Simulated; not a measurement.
**F interstitial in LaTe, calculated**

All numbers are calculated (PBEsol, no spin polarisation, no spin-orbit coupling; PAW set soft_2, 420 eV, k-mesh 3×3×3), not measured.

The relaxed host crystal (no gap at this level of theory):

```
La Te
1.0
     0.00000    3.19665    3.19665
     3.19665    0.00000    3.19665
     3.19665    3.19665    0.00000
La Te
1 1
Direct
  0.50000 0.50000 0.50000
  0.00000 0.00000 0.00000
```

Supercell of 32 atoms, rows of the matrix [[1,1,1],[1,-3,1],[1,1,-3]] times the cell vectors; F interstitial at (0.250, 0.250, 0.250) in fractions of the cell above. Atoms are relaxed at the host's cell, from a start shaken by 0.05 Å near the defect.

Distances from the added F (Å), by shell of the perfect crystal:

```
shell  perfect crystal  relaxed, charge 0
 2 La             2.77               2.55
 2 Te             2.77               3.04
 2 La             2.77               2.55
 2 Te             2.77               3.04
```

```
charge  gap of the cell on the mesh (eV)
     0                              0.00
```

No formation energy is given, since most atoms moved, so the host may distort by itself.

Relaxed cell at charge 0:

```
LaTe F_i charge 0
1.0
     6.3933    6.3933    6.3933
    -6.3933    6.3933   -6.3933
    -6.3933   -6.3933    6.3933
La Te F
16 16 1
Direct
  0.4806 0.0006 0.9996
  0.5079 0.7464 0.2572
  0.7386 0.7429 0.9996
  0.5045 0.5125 0.5114
  0.7620 0.5124 0.2537
  0.9926 0.4887 0.9995
  0.5079 0.2583 0.7455
  0.7619 0.2545 0.5112
  0.9962 0.2583 0.2572
  0.2503 0.2312 0.9996
  0.7385 0.0006 0.7419
  0.9926 0.0006 0.4877
  0.2503 0.0005 0.2299
  0.0199 0.7702 0.7691
  0.2503 0.7429 0.4879
  0.2502 0.4887 0.7418
  0.5251 0.2755 0.2745
  0.4939 0.0005 0.4879
  0.7386 0.0005 0.2431
  0.4950 0.7570 0.7560
  0.7620 0.7560 0.5112
  0.0067 0.7569 0.2442
  0.4940 0.4890 0.9995
  0.7620 0.5122 0.7549
  0.0055 0.5122 0.5112
  0.2503 0.4890 0.2433
  0.7385 0.2442 0.9995
  0.0066 0.2452 0.7558
  0.2503 0.2442 0.4877
  0.9756 0.0007 0.9996
  0.2503 0.0007 0.7247
  0.2502 0.7255 0.9995
  0.2504 0.0005 0.9996
```

Caveats: most atoms moved far, the host may distort by itself; small supercell, so energies and levels can be off by tenths of an eV; one random start near the defect, so other minima are possible.

Wall-clock times, where recorded: PBEsol cell relaxation (2 atoms), 1.5 s; PBEsol single point (32 atoms), 10 s; PBEsol relaxation (33 atoms), 5.8 min. They ran on 8 threads of Intel Xeon 6975P-C (Granite Rapids). Launch command: `dft run input.yaml --threads 8 --pin off --max-ram 14336MiB --backend cpu --events-out ev --progress --plain --runs-dir out`. This isn't a like-for-like benchmark. The machines were shared, so the times are rough. The program was a development build.
